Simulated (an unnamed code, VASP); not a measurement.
One calculation of CdTe3, two programs

Contents of INCAR:

```
ALGO     = Normal         # electronic algorithm
EDIFF    = 1E-6           # SCF threshold, eV
ENCUT    = 520            # plane-wave cutoff, eV
GGA      = PE             # functional
ISIF     = 2              # what is computed and relaxed
ISMEAR   = -1             # smearing method
LASPH    = True           # aspherical terms in the spheres
LCHARG   = False          # write CHGCAR
LREAL    = False          # projectors in reciprocal space
LWAVE    = False          # write WAVECAR
NBANDS   = 23             # bands
NELM     = 100            # most SCF steps
PREC     = Accurate       # precision mode
SIGMA    = 0.1            # smearing width, eV
```

File KPOINTS:

```
k-points
0
Gamma
  3 3 3
```

File POSCAR:

```
CdTe3
1.0
    6.1936972300     -0.0429572000     -0.0123276500
   -0.0429572000      6.0873698800     -0.0781222900
   -0.0123276500     -0.0781222900      6.1295253200
Cd Te
1 3
Direct
    0.9403000000      0.0057360000      0.9682970000
    0.4635290000      0.9906900000      0.5147890000
    0.0070290000      0.5278210000      0.5335050000
    0.5216330000      0.5091430000      0.9694100000
```

Input for the unnamed code:

```yaml
crystal:
  lattice:
    - [6.19369723, -0.0429572, -0.01232765]
    - [-0.0429572, 6.08736988, -0.07812229]
    - [-0.01232765, -0.07812229, 6.12952532]
  atoms:
    - { symbol: Cd, position: [0.9403, 0.005736, 0.968297] }
    - { symbol: Te, position: [0.463529, 0.99069, 0.514789] }
    - { symbol: Te, position: [0.007029, 0.527821, 0.533505] }
    - { symbol: Te, position: [0.521633, 0.509143, 0.96941] }
kpoints:
  mp_grid: { grid: [3, 3, 3], shift: [0.0, 0.0, 0.0] }
magnetization:
  spin_polarized: false
scf:
  occupations: { method: fermi_dirac }
  lower_state_search: standard
hamiltonian:
  pseudopotentials: { kind: paw }
  xc: pbe
basis:
  ecutwfc: 420
output:
  forces: true
  stress: true
  eigenvalues: true
  write_density: true
  write_potential: true
  elf: true
  volumetric_format: npy
```

The cell was built by a generator and needn't be a form met in nature.

Alike in both runs: task single point; functional PBE; k mesh 3 × 3 × 3; no spin polarisation.

```csv
,VASP,unnamed code
version,VASP 6.6.1,unnamed code
potentials or method,"VASP PAW PBE potentials, release 64 (Cd, Te)",PAW plane waves
plane-wave cutoff (eV),520,420
occupations,"fermi-dirac, width 0.1 eV",fermi-dirac
valence electrons in the cell,30,68
```

```tsv
	VASP	unnamed code	unnamed code less VASP
gap on the k mesh at the Fermi level (eV)	none	none	-
pressure (GPa)	-4.9	-4.9	0.00
largest component of the traceless stress (GPa)	0.31	0.31	+0.001
rms of the force components (eV/Å)	0.305	0.305	0.0000
```

Atom by atom the forces differ by 0.000 eV/Å (rms over components). A gap of «none» marks a metal or a gap that the smearing closes. The two sets of potentials don't hold the same shells in valence.

The runs have no spin-orbit coupling, so splittings on Te are missing.
